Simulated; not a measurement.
# Cs3Bi (model cell, started as anti-ReO3 type): phonons and vibrational spectra

Aim: the vibrations of Cs3Bi (model cell, started as anti-ReO3 type), their spectra, and whether the structure is stable.

Program: an electronic-structure code. Level of theory: DFT PBEsol, scalar-relativistic, plane waves, PAW. Results are calculated unless marked as measured.

The structure was built from a prototype and need not be the compound's stable phase.

## 1. The starting structure

The structure is cubic, space group Pm-3m (No. 221). The conventional cell has a = 7.146 Å, b = 7.146 Å, c = 7.146 Å, α = 90.00°, β = 90.00°, γ = 90.00°. Nearest to Bi lie 6 Cs at 3.57 Å. Nearest to Cs lie 2 Bi at 3.57 Å. Farther neighbours are not listed.

Coordinates:

```cif
data_structure
_symmetry_space_group_name_H-M 'P 1'
_symmetry_Int_Tables_number 1
_cell_length_a 7.1460
_cell_length_b 7.1460
_cell_length_c 7.1460
_cell_angle_alpha 90.000
_cell_angle_beta 90.000
_cell_angle_gamma 90.000
_cell_volume 364.91
loop_
_atom_site_label
_atom_site_type_symbol
_atom_site_fract_x
_atom_site_fract_y
_atom_site_fract_z
_atom_site_occupancy
Bi1 Bi 0.00000 0.00000 0.00000 1
Cs2 Cs 0.50000 0.00000 0.00000 1
Cs3 Cs 0.00000 0.50000 0.00000 1
Cs4 Cs 0.00000 0.00000 0.50000 1
```

## 2. Relaxation

The cell and atoms are relaxed, since residual forces and stress would shift the frequencies.

input.yaml

```yaml
crystal:
  lattice:
    - [7.146, 0.0, 0.0]
    - [0.0, 7.146, 0.0]
    - [0.0, 0.0, 7.146]
  atoms:
    - { symbol: Bi, position: [0.0, 0.0, 0.0] }
    - { symbol: Cs, position: [0.5, 0.0, 0.0] }
    - { symbol: Cs, position: [0.0, 0.5, 0.0] }
    - { symbol: Cs, position: [0.0, 0.0, 0.5] }
kpoints:
  mp_grid: { grid: [6, 6, 6] }
hamiltonian:
  xc: pbesol
scf:
  occupations: { method: gaussian, width: 0.1 }
output:
  forces: true
  stress: true
  eigenvalues: true
  write_density: true
  write_potential: true
  elf: true
  volumetric_format: npy
relax:
  adjacent_minimum: "off"
  f_tol: 0.005
  max_steps: 80
  cell: { stress_tol: 0.05 }
```

Launch:

```console
dft run input.yaml --threads 4 --pin off --max-ram 7168MiB --backend cpu --events-out ev --progress --plain --runs-dir out
```

Numbers of over 12 decimals in the logs are rounded to 6 here.

The program printed:

```text
Engine: dft, aarch64-unknown-linux-gnu
Pseudopotentials: kind: paw
Pseudopotential: Bi, paw, valence charge 15, recommended cutoff 420 eV (normal), Bi.paw
Pseudopotential: Cs, paw, valence charge 9, recommended cutoff 420 eV (normal), Cs.paw
Functional definition: PBEsol
  exchange = pbesol_x
  correlation = pbesol_c
Crystal: 4 atoms, lattice volume = 364.913 Å³
Basis set: ecut = 420 eV, 7123 PW (Γ), exchange–correlation on 96×96×96 points (8 copies of the dense FFT grid, shifted against one another)
Bands: 26, of which v1, the nominal top of the filled ones, is band 21 counted from 1 (20 counted from 0)
Symmetry: 48 space group operations
Space group: Pm-3m (ITA 221), of the structure as read, at distance tolerance 7.1e-5 Å
k-points: 20 of 216
Non-local potential: Bi, projectors of the file, l = 0: 2, l = 1: 2, l = 2: 2, l = 3: 2
Non-local potential: Cs, projectors of the file, l = 0: 3, l = 1: 2, l = 2: 2, l = 3: 2
PAW form: soft (Blöchl's): semilocal exchange-correlation on the pseudo side does not see the compensation charge
PAW frozen core: Bi, regenerated for the run's functional, and the local potential with it (the file was generated under x = pbe(κ = 0.804, μ = 0.219515), c = pbe(β = 0.066725))
PAW frozen core: Cs, regenerated for the run's functional, and the local potential with it (the file was generated under x = pbe(κ = 0.804, μ = 0.219515), c = pbe(β = 0.066725))
PAW one-centre angular grid: Bi, 590 points (default); XC on 64 Gauss nodes
PAW one-centre angular grid: Cs, 194 points (default); XC on 64 Gauss nodes
Initial density: superposition of atomic densities (neutral atoms: chi_scale 0, normalization atom), corrected by the library's trained network
Initial wavefunctions: pseudopotential atomic-orbital guess
Functional: x = pbesol(κ = 0.804, μ = 0.123457), c = pbesol(β = 0.046)
SCF iter   1: F=—  HF=-28999.920515 eV  |F-HF|=—  |Δ(HF+E_count)|=         —  Δρ=1.52e-3  dr2=4.05e-2  ethr=1.77e-3  ⟨swp⟩=8.3  Hψ=2823  notcnv=0
preconditioner: auto → LDOS  [metal: Δε(μ)=0.047 eV  Ē_g=9.115 eV  σ=0.100 eV  W_gap=0.26  n_scr=32 (ndim 8)  ℏωp=9.9 eV  f_vac=0.360  D(μ)=3.71/eV (n_scr^D=18)  β→1.0]
SCF iter   2: F=—  HF=-28999.916767 eV  |F-HF|=—  |Δ(HF+E_count)|=   3.75e-3  Δρ=4.56e-4  dr2=3.23e-3  ethr=9.65e-5  ⟨swp⟩=2.9  Hψ=1160  notcnv=0  defer=4
SCF iter   3: F=—  HF=-28999.918312 eV  |F-HF|=—  |Δ(HF+E_count)|=   1.55e-3  Δρ=2.54e-4  dr2=1.43e-3  ethr=7.70e-6  ⟨swp⟩=2.9  Hψ=941  notcnv=0  defer=4
SCF iter   4: F=—  HF=-28999.918416 eV  |F-HF|=—  |Δ(HF+E_count)|=   1.04e-4  Δρ=1.08e-4  dr2=6.14e-5  ethr=3.42e-6  ⟨swp⟩=3.0  Hψ=885  notcnv=0  defer=4
SCF iter   5: F=—  HF=-28999.918506 eV  |F-HF|=—  |Δ(HF+E_count)|=   8.97e-5  Δρ=4.48e-5  dr2=1.91e-5  ethr=1.46e-7  ⟨swp⟩=2.0  Hψ=876  notcnv=0  defer=4
SCF iter   6: F=—  HF=-28999.918502 eV  |F-HF|=—  |Δ(HF+E_count)|=   3.79e-6  Δρ=7.56e-6  dr2=9.65e-7  ethr=4.54e-8  ⟨swp⟩=2.0  Hψ=877  notcnv=0  defer=4
SCF iter   7: F=—  HF=-28999.918502 eV  |F-HF|=—  |Δ(HF+E_count)|=   5.98e-8  Δρ=2.92e-6  dr2=1.58e-7  ethr=2.30e-9  ⟨swp⟩=2.0  Hψ=593  notcnv=0  defer=4
SCF iter   8: F=-28999.918502 eV  HF=-28999.918502 eV  |F-HF|=2.98e-9  |Δ(HF+E_count)|=   1.43e-8  Δρ=6.04e-7  dr2=5.04e-9  ethr=2.38e-10  ⟨swp⟩=13.9  Hψ=4341  notcnv=0
SCF 1 converged in 8 iterations: F = -28999.918502 eV  dr2 = 5.04e-9
  greatest PAW one-centre occupation: 0.986 electrons in one spin orbital (limit 2), on the Bi atom at site 0 (counted from 0), in its partial waves of l = 2
relax step   1: F+E_penalty+E_count = -28999.91850193 eV  Δ(F+E_penalty+E_count) = +0.000e0 eV  max|allowed force component| = 4.318e-30 eV/Å  Δτ_max = 0.0000 Å  P = +1.132 GPa  Ω = 364.913 Å³  (8 SCF iters, dr2 threshold 1.00e-7 eV, accepted)
Crystal: 4 atoms, lattice volume = 385.115 Å³
Basis set: ecut = 420 eV, 7497 PW (Γ), exchange–correlation on 96×96×96 points (8 copies of the dense FFT grid, shifted against one another)
Initial density: handed on by an earlier stage of this run
Initial wavefunctions: those handed on with the density
iter 1 solved again at ethr=4.59e-6 eV; its pass at ethr=3.10e-3 eV (dr2=1.93e-3 eV) is discarded
SCF iter   1: F=—  HF=-29000.032485 eV  |F-HF|=—  |Δ(HF+E_count)|=         —  Δρ=6.21e-4  dr2=3.08e-3  ethr=4.59e-6  ⟨swp⟩=2.6  Hψ=3397  notcnv=0
eigensolver tolerance schedule calibrated: the retry pair's looser diagonalisation under-reported the residual by θ = 0.37 (0.13/decade); ethr = c·dr2/N_el runs at the constant in force after the calibration composes with the one it found (an armed cap, an earlier calibration), c = 5.7e-2
preconditioner: auto → LDOS  [metal: Δε(μ)=0.027 eV  Ē_g=9.099 eV  σ=0.100 eV  W_gap=0.15  n_scr=32 (ndim 8)  ℏωp=9.6 eV  f_vac=0.376  D(μ)=3.47/eV (n_scr^D=18)  β→1.0]
SCF iter   2: F=—  HF=-29000.033158 eV  |F-HF|=—  |Δ(HF+E_count)|=   6.73e-4  Δρ=3.72e-4  dr2=1.94e-3  ethr=4.20e-6  ⟨swp⟩=2.6  Hψ=901  notcnv=0
SCF iter   3: F=—  HF=-29000.032920 eV  |F-HF|=—  |Δ(HF+E_count)|=   2.39e-4  Δρ=1.15e-4  dr2=2.34e-4  ethr=2.63e-6  ⟨swp⟩=2.0  Hψ=884  notcnv=0
SCF iter   4: F=—  HF=-29000.033047 eV  |F-HF|=—  |Δ(HF+E_count)|=   1.28e-4  Δρ=8.39e-5  dr2=4.41e-5  ethr=3.19e-7  ⟨swp⟩=2.0  Hψ=886  notcnv=0
SCF iter   5: F=—  HF=-29000.033037 eV  |F-HF|=—  |Δ(HF+E_count)|=   1.07e-5  Δρ=7.91e-6  dr2=8.07e-7  ethr=5.99e-8  ⟨swp⟩=2.1  Hψ=887  notcnv=0
SCF iter   6: F=-29000.033038 eV  HF=-29000.033038 eV  |F-HF|=8.73e-10  |Δ(HF+E_count)|=   9.23e-7  Δρ=1.88e-6  dr2=4.46e-8  ethr=5.44e-10  ⟨swp⟩=15.2  Hψ=4633  notcnv=0
SCF 2 converged in 6 iterations: F = -29000.033038 eV  dr2 = 4.46e-8
  Residual-converged pass: ⟨swp⟩=1.1  Hψ=614  notcnv=0  max |occ|·‖R‖ = 7.0e-9 eV (tolerance 1.0e-8 eV)  dr2=4.46e-8  dr2_onsite=8.21e-11  max |Δocc| = 3.7e-10
relax step   2: F+E_penalty+E_count = -29000.03303763 eV  Δ(F+E_penalty+E_count) = -1.145e-1 eV  max|allowed force component| = 1.565e-30 eV/Å  Δτ_max = 0.0000 Å  P = +0.706 GPa  Ω = 385.115 Å³  energy of the carried Pulay correction = -2.722e-4 eV  (6 SCF iters, dr2 threshold 4.00e-7 eV, accepted)
Crystal: 4 atoms, lattice volume = 423.962 Å³
Basis set: ecut = 420 eV, 8289 PW (Γ), exchange–correlation on 96×96×96 points (8 copies of the dense FFT grid, shifted against one another)
iter 1 solved again at ethr=2.87e-5 eV; its pass at ethr=3.10e-3 eV (dr2=1.20e-2 eV) is discarded
SCF iter   1: F=—  HF=-29000.124022 eV  |F-HF|=—  |Δ(HF+E_count)|=         —  Δρ=1.11e-3  dr2=1.26e-2  ethr=2.87e-5  ⟨swp⟩=2.0  Hψ=3393  notcnv=0
preconditioner: auto → LDOS  [metal: Δε(μ)=0.064 eV  Ē_g=9.132 eV  σ=0.100 eV  W_gap=0.33  n_scr=32 (ndim 8)  ℏωp=9.2 eV  f_vac=0.399  D(μ)=2.56/eV (n_scr^D=6)  β→1.0]
SCF iter   2: F=—  HF=-29000.128107 eV  |F-HF|=—  |Δ(HF+E_count)|=   4.08e-3  Δρ=6.76e-4  dr2=9.49e-3  ethr=2.87e-5  ⟨swp⟩=2.1  Hψ=955  notcnv=0
SCF iter   3: F=—  HF=-29000.127102 eV  |F-HF|=—  |Δ(HF+E_count)|=   1.00e-3  Δρ=2.06e-4  dr2=1.02e-3  ethr=2.26e-5  ⟨swp⟩=2.0  Hψ=883  notcnv=0
SCF iter   4: F=—  HF=-29000.127371 eV  |F-HF|=—  |Δ(HF+E_count)|=   2.68e-4  Δρ=1.82e-4  dr2=1.63e-4  ethr=2.43e-6  ⟨swp⟩=2.0  Hψ=886  notcnv=0
SCF iter   5: F=—  HF=-29000.127447 eV  |F-HF|=—  |Δ(HF+E_count)|=   7.59e-5  Δρ=1.53e-5  dr2=3.60e-6  ethr=3.87e-7  ⟨swp⟩=2.0  Hψ=884  notcnv=0
SCF iter   6: F=-29000.127453 eV  HF=-29000.127453 eV  |F-HF|=3.25e-8  |Δ(HF+E_count)|=   6.59e-6  Δρ=4.67e-6  dr2=3.45e-7  ethr=9.52e-10  ⟨swp⟩=14.3  Hψ=5234  notcnv=0
SCF 3 converged in 6 iterations: F = -29000.127453 eV  dr2 = 3.45e-7
relax step   3: F+E_penalty+E_count = -29000.12745306 eV  Δ(F+E_penalty+E_count) = -9.442e-2 eV  max|allowed force component| = 6.557e-30 eV/Å  Δτ_max = 0.0000 Å  P = +0.119 GPa  Ω = 423.962 Å³  energy of the carried Pulay correction = -7.567e-4 eV  (6 SCF iters, dr2 threshold 4.00e-7 eV, accepted)
[...]
relax step   4: F+E_penalty+E_count = -29000.13109630 eV  Δ(F+E_penalty+E_count) = -3.643e-3 eV  max|allowed force component| = 5.325e-30 eV/Å  Δτ_max = 0.0000 Å  P = +0.017 GPa  Ω = 432.852 Å³  energy of the carried Pulay correction = -8.610e-4 eV  (6 SCF iters, dr2 threshold 3.57e-8 eV, accepted)
Basis set: ecut = 420 eV, 8385 PW (Γ), exchange–correlation on 108×108×108 points (8 copies of the dense FFT grid, shifted against one another)
Initial wavefunctions: pseudopotential atomic-orbital guess (no wavefunctions were taken with the density)
iter 1 solved again at ethr=1.04e-5 eV; its pass at ethr=3.10e-3 eV (dr2=4.35e-3 eV) is discarded
SCF iter   1: F=—  HF=-29000.100165 eV  |F-HF|=—  |Δ(HF+E_count)|=         —  Δρ=4.73e-4  dr2=4.17e-3  ethr=1.04e-5  ⟨swp⟩=3.0  Hψ=3858  notcnv=0
preconditioner: auto → LDOS  [metal: Δε(μ)=0.083 eV  Ē_g=9.154 eV  σ=0.100 eV  W_gap=0.41  n_scr=32 (ndim 8)  ℏωp=9.1 eV  f_vac=0.392  D(μ)=2.39/eV (n_scr^D=6)  β→1.0]
SCF iter   2: F=—  HF=-29000.132968 eV  |F-HF|=—  |Δ(HF+E_count)|=   3.28e-2  Δρ=3.60e-4  dr2=4.74e-3  ethr=9.93e-6  ⟨swp⟩=2.1  Hψ=656  notcnv=0
SCF iter   3: F=—  HF=-29000.131676 eV  |F-HF|=—  |Δ(HF+E_count)|=   1.29e-3  Δρ=1.66e-4  dr2=9.30e-4  ethr=9.93e-6  ⟨swp⟩=2.0  Hψ=558  notcnv=0
SCF iter   4: F=—  HF=-29000.132210 eV  |F-HF|=—  |Δ(HF+E_count)|=   5.33e-4  Δρ=7.44e-5  dr2=2.15e-4  ethr=2.21e-6  ⟨swp⟩=2.0  Hψ=582  notcnv=0
SCF iter   5: F=—  HF=-29000.132231 eV  |F-HF|=—  |Δ(HF+E_count)|=   2.10e-5  Δρ=4.98e-5  dr2=9.27e-5  ethr=5.11e-7  ⟨swp⟩=1.3  Hψ=533  notcnv=0
SCF iter   6: F=—  HF=-29000.132242 eV  |F-HF|=—  |Δ(HF+E_count)|=   1.09e-5  Δρ=6.46e-6  dr2=6.97e-7  ethr=2.21e-7  ⟨swp⟩=2.0  Hψ=603  notcnv=0
SCF iter   7: F=—  HF=-29000.132344 eV  |F-HF|=—  |Δ(HF+E_count)|=   1.02e-4  Δρ=8.89e-6  dr2=2.56e-6  ethr=1.66e-9  ⟨swp⟩=3.0  Hψ=1037  notcnv=0
SCF iter   8: F=—  HF=-29000.132344 eV  |F-HF|=—  |Δ(HF+E_count)|=   3.18e-7  Δρ=8.84e-6  dr2=2.76e-6  ethr=1.66e-9  ⟨swp⟩=1.6  Hψ=542  notcnv=0
SCF iter   9: F=—  HF=-29000.132344 eV  |F-HF|=—  |Δ(HF+E_count)|=   3.40e-8  Δρ=4.38e-7  dr2=2.13e-9  ethr=1.66e-9  ⟨swp⟩=3.1  Hψ=894  notcnv=0
SCF iter  10: F=—  HF=-29000.132344 eV  |F-HF|=—  |Δ(HF+E_count)|=  2.15e-10  Δρ=1.69e-7  dr2=2.85e-10  ethr=5.06e-12  ⟨swp⟩=2.1  Hψ=940  notcnv=0
SCF iter  11: F=-29000.132344 eV  HF=-29000.132344 eV  |F-HF|=4.37e-11  |Δ(HF+E_count)|=  1.56e-10  Δρ=3.45e-8  dr2=7.13e-12  ethr=1.00e-12  ⟨swp⟩=6.8  Hψ=3010  notcnv=0
SCF 5 converged in 11 iterations: F = -29000.132344 eV  dr2 = 7.13e-12
relax step   5: F+E_penalty+E_count = -29000.13234389 eV  Δ(F+E_penalty+E_count) = -1.248e-3 eV  max|allowed force component| = 1.090e-29 eV/Å  Δτ_max = 0.0000 Å  P = +0.022 GPa  Ω = 432.852 Å³  stress off target by 2.23e-2 GPa  SCF on the basis re-selected at this cell (its energy is not comparable with the rows above)  (11 SCF iters)
basis re-selected at this cell: Δ(F+E_penalty+E_count) = -1.248e-3 eV, ΔP = +0.005 GPa vs the last step (what re-selecting the basis moved, of the pressure what is left beyond the Pulay correction that the steps carried, after the strain that the cell walked since its last selection, with what the two solves' SCF thresholds leave and, on support functions, any second-order correction that the steps lacked; it is no measure of the basis error at this ecutwfc). The dense FFT grid was sized anew with the basis: this SCF ran on 54×54×54 points, the steps before it on 48×48×48, so part of this shift can come from that change (see relax.cell in the input reference). [rest of the remark cut]
SCF converged after 11 iterations
Free energy (F): -29000.132344 eV
Harris-Foulkes:  -29000.132344 eV  (|F-HF|=4.37e-11)
Internal energy: -29000.117929 eV  (E = F + TS)
E sigma→0 (E₀):  -29000.125136 eV
Entropy (-TS):   -0.014415 eV (-3.604 meV/atom)
Fermi energy:    1.981596 eV
--- Per-component energies (eV) ---
  E_band       = -468.675256
  E_kinetic    = 729.913068
  E_local      = -4320.868501  (includes V_loc(G=0)·N_el)
  E_nonlocal   = 653.631088
  E_hartree    = 1670.773462
  E_xc         = -666.060957
  E_vxc        = -519.662366  (∫ρ·V_xc dr)
  E_paw        = -25460.769974  (= ΣΔE_a)
  E_vpaw       = -353.234931  (= ΣTr[D̂ρ^β])
  E_aug_tail   = -0.000472  (compensation charges beyond the density's cutoff)
  E_ewald      = -1607.257874
  E_core_change = 0.522232  (= ΣΔE_core)
  E_smearing   = -0.014415  (= −TS)
  E_closure    = -0.000000  (closes the sum)
  Σ components = -29000.132344   (vs F -29000.132344, Δ=0.00e0)
--- Forces (eV/Å), atoms counted from 1 ---
  atom   1  Bi     0.00000000    -0.00000000     0.00000000
  atom   2  Cs    -0.00000000     0.00000000     0.00000000
  atom   3  Cs     0.00000000     0.00000000    -0.00000000
  atom   4  Cs    -0.00000000     0.00000000     0.00000000
  max |Σ_I F_I| component: 1.53e-29 eV/Å
--- Stress (GPa, compression-positive) ---
        0.022287      -0.000000      -0.000000
       -0.000000       0.022287      -0.000000
       -0.000000      -0.000000       0.022287
  P = ⅓ Tr σ = 0.0223 GPa (0.223 kbar)
--- Band table (eV; the first three rows and the last of 20) ---
  k-point 0: bands = [... 17 lower, -7.3003, 1.4951, 1.9794, 1.9794, 1.9794, 3.3065, 3.3065, 3.8126, ... 1 higher]
  k-point 1: bands = [... 17 lower, -7.1788, 1.4392, 1.8895, 1.9495, 1.9495, 3.2593, 3.4122, 3.8261, ... 1 higher]
  k-point 2: bands = [... 17 lower, -6.9959, 1.1628, 1.8940, 1.8940, 2.0334, 2.9291, 3.7030, 3.8370, ... 1 higher]
  k-point 19: bands = [... 17 lower, -6.5099, 0.9203, 0.9203, 0.9203, 2.8809, 3.5633, 3.5633, 3.5633, ... 1 higher]
--- Relaxed structure (4 steps of the walk, 4 accepted, 1 SCFs on fresh bases) ---
  F+E_penalty+E_count = -29000.13234389 eV   max|allowed force component| = 1.090e-29 eV/Å   (the final SCF, on the basis selected at the relaxed cell)
  cell:  # Å, volume = 432.8525 Å³
    - [7.564495, 0, 0]
    - [0, 7.564495, 0]
    - [0, 0, 7.564495]
  atoms:
    - { symbol: Bi, position: [0, 0, 0] }
    - { symbol: Cs, position: [0.500000, 0, 0] }
    - { symbol: Cs, position: [0, 0.500000, 0] }
    - { symbol: Cs, position: [0, 0, 0.500000] }
```

Run time: 22 s. Hardware: 4 threads of Arm Neoverse V2, shared host; peak memory 0.87 GiB; 83 s of CPU time.

Relaxation path:

```tsv
step	energy less that of the first step (eV)	largest force component (eV/Å)	pressure (GPa)	volume (Å³)
1	0.0000	0.0000	1.13	364.91
2	-0.1145	0.0000	0.71	385.11
3	-0.2090	0.0000	0.12	423.96
4	-0.2126	0.0000	0.02	432.85
5*	-0.2138	0.0000	0.02	432.85
```

Relaxation steps marked * repeat the geometry before them on a plane-wave basis chosen anew for their cell, so energy and pressure can jump there.

Forces are held to the 48 operations that the run works with; a distortion that breaks them can't arise in this run.

```tsv
conventional cell, symmetrised	before	after	change
a (Å)	7.146	7.564	+5.9 %
b (Å)	7.146	7.564	+5.9 %
c (Å)	7.146	7.564	+5.9 %
volume (Å³/atom)	91.23	108.21	+18.6 %
```

Final coordinates:

```xyz
4
Lattice="7.5645 0.0000 0.0000 0.0000 7.5645 0.0000 0.0000 0.0000 7.5645" Properties=species:S:1:pos:R:3 pbc="T T T"
Bi    0.0000    0.0000    0.0000
Cs    3.7822    0.0000    0.0000
Cs    0.0000    3.7822    0.0000
Cs    0.0000    0.0000    3.7822
```

This step gave:

```
pressure          : 0.02229 GPa
volume per atom   : 108.2 Å³
gap on the k-mesh : 0 eV
```

Valence density in the ac plane at fractional y = 0.000, with atoms of Bi and Cs within 0.2 Å of it. It is the smooth field of the valence electrons, not physical close to the nuclei.

Ten steps, logarithmic in the rise over the least value, from '0' (0.0 e/Å³) to '9' (7.6 e/Å³), each cell a mean:
```
986321235544542112579
764321134555542112357
443211113444321011234
222110001222110001122
111100000000000000111
211000000000000000111
332100000000000000123
554210000000000001345
555310000000000002455
255420000000000012554
455410000000000012455
554310000000000002355
443100000000000001234
221100000000000000112
111000000000000000111
221100000111100001112
332110012333211011223
654211124555431112346
985321135555542112478
997421245524553113589
```
Columns run along a (7.6 Å), rows up along c (7.6 Å). Atoms in or near the plane, at fractional coordinates: Bi at (0.00, 0.00), Cs at (0.50, 0.00), Cs at (0.00, 0.50).

ELF in the ac plane at fractional y = 0.000, with atoms of Bi and Cs within 0.2 Å of it. It is the smooth field of the valence electrons, not physical close to the nuclei.

Values, 11 rows by 16 columns, each cell a mean:
```
0.20 0.36 0.48 0.44 0.14 0.49 0.85 0.59 0.44 0.80 0.73 0.18 0.30 0.51 0.43 0.25
0.47 0.50 0.57 0.49 0.16 0.19 0.61 0.81 0.83 0.73 0.36 0.10 0.35 0.58 0.53 0.48
0.26 0.27 0.30 0.31 0.18 0.05 0.09 0.22 0.26 0.15 0.05 0.10 0.28 0.31 0.28 0.26
0.55 0.45 0.23 0.08 0.05 0.04 0.02 0.01 0.01 0.02 0.03 0.05 0.06 0.15 0.36 0.52
0.62 0.83 0.77 0.35 0.05 0.01 0.02 0.02 0.02 0.02 0.02 0.02 0.17 0.63 0.85 0.71
0.12 0.69 0.86 0.52 0.09 0.01 0.02 0.03 0.03 0.02 0.01 0.03 0.29 0.78 0.85 0.31
0.79 0.83 0.66 0.24 0.04 0.02 0.02 0.02 0.02 0.02 0.02 0.02 0.11 0.49 0.80 0.82
0.34 0.26 0.14 0.09 0.09 0.05 0.02 0.02 0.03 0.02 0.03 0.07 0.09 0.11 0.20 0.32
0.37 0.40 0.43 0.41 0.19 0.06 0.20 0.41 0.45 0.30 0.09 0.10 0.33 0.44 0.41 0.38
0.42 0.47 0.55 0.48 0.15 0.28 0.74 0.85 0.85 0.83 0.50 0.12 0.33 0.57 0.50 0.44
0.17 0.32 0.46 0.43 0.14 0.54 0.85 0.40 0.23 0.73 0.77 0.20 0.29 0.49 0.40 0.18
```
Columns run along a (7.6 Å), rows up along c (7.6 Å). Atoms in or near the plane, at fractional coordinates: Bi at (0.00, 0.00), Cs at (0.50, 0.00), Cs at (0.00, 0.50).

Electrostatic potential energy in the ac plane at fractional y = 0.000, with atoms of Bi and Cs within 0.2 Å of it. With pseudopotentials it is smooth inside the atoms' cores, unlike the true potential.

Ten even steps from '0' (-48 eV) to '9' (5 eV), each cell a mean:
```
003899974444468999610
126999986444579999851
679999998766789999987
999999999888999999999
999999999999999999999
999999999999999999999
788999999999999999988
457899999999999999865
445799999999999998644
544789999999999998544
444789999999999998644
446899999999999998754
678999999999999999876
899999999999999999998
999999999999999999999
999999999999999999999
889999998877899999998
358999987544689999874
005899985444468999720
003899974455458999600
```
Columns run along a (7.6 Å; values clipped at the 3rd and 97th percentile), rows up along c (7.6 Å). Atoms in or near the plane, at fractional coordinates: Bi at (0.00, 0.00), Cs at (0.50, 0.00), Cs at (0.00, 0.50).

In this step the volume went from 91.23 to 108.21 Å³/atom.

## 3. Relaxation

The relaxation is repeated from its end on the same settings, as a check that it has come to rest.

input.yaml, the sections that differ from step 2:

```yaml
crystal:
  lattice:
    - [7.5644954006, 0.0, 0.0]
    - [0.0, 7.5644954006, 0.0]
    - [0.0, 0.0, 7.5644954006]
  atoms:
    - { symbol: Bi, position: [0.0, 0.0, 0.0] }
    - { symbol: Cs, position: [0.5, 0.0, 0.0] }
    - { symbol: Cs, position: [0.0, 0.5, 0.0] }
    - { symbol: Cs, position: [0.0, 0.0, 0.5] }
output:
  forces: true
  stress: true
  eigenvalues: true
# kpoints, hamiltonian, scf, relax: as in step 2
```

The program printed:

```text
[...]
Crystal: 4 atoms, lattice volume = 432.852 Å³
Basis set: ecut = 420 eV, 8385 PW (Γ), exchange–correlation on 108×108×108 points (8 copies of the dense FFT grid, shifted against one another)
Bands: 26, of which v1, the nominal top of the filled ones, is band 21 counted from 1 (20 counted from 0)
Symmetry: 48 space group operations
[...]
k-points: 20 of 216
[...]
--- Relaxed structure (1 steps of the walk, 1 accepted, 1 SCFs on fresh bases) ---
[...]
cell:  # Å, volume = 432.8525 Å³
    - [7.5644954006, 0.0, 0.0]
    - [0.0, 7.5644954006, 0.0]
    - [0.0, 0.0, 7.5644954006]
  atoms:
    - { symbol: Bi, position: [0.0, 0.0, 0.0] }
    - { symbol: Cs, position: [0.5, 0.0, 0.0] }
    - { symbol: Cs, position: [0.0, 0.5, 0.0] }
    - { symbol: Cs, position: [0.0, 0.0, 0.5] }
[key lines of the parts left out:]
SCF converged after 5 iterations
Free energy (F): -29000.132344 eV
Fermi energy:    1.981599 eV
P = ⅓ Tr σ = 0.0223 GPa (0.223 kbar)
```

The job ended after 10 s (4 threads; peak memory 0.85 GiB).

Little changed from the start: no atom moved by 0.005 Å and no cell edge by 0.1 %.

In this step the volume went from 108.21 to 108.21 Å³/atom.

(Continued in part 2 of 2.)

[Logs are printed without paths, hosts, clocks, repeated set-up lines and the standing remarks that a program may print on its own settings, such as how far it seeks lower states.]

[Hosts, paths, dates, database ids (printed as entryN), source tags and the programs' standing remarks are cut or masked in the printed files.]
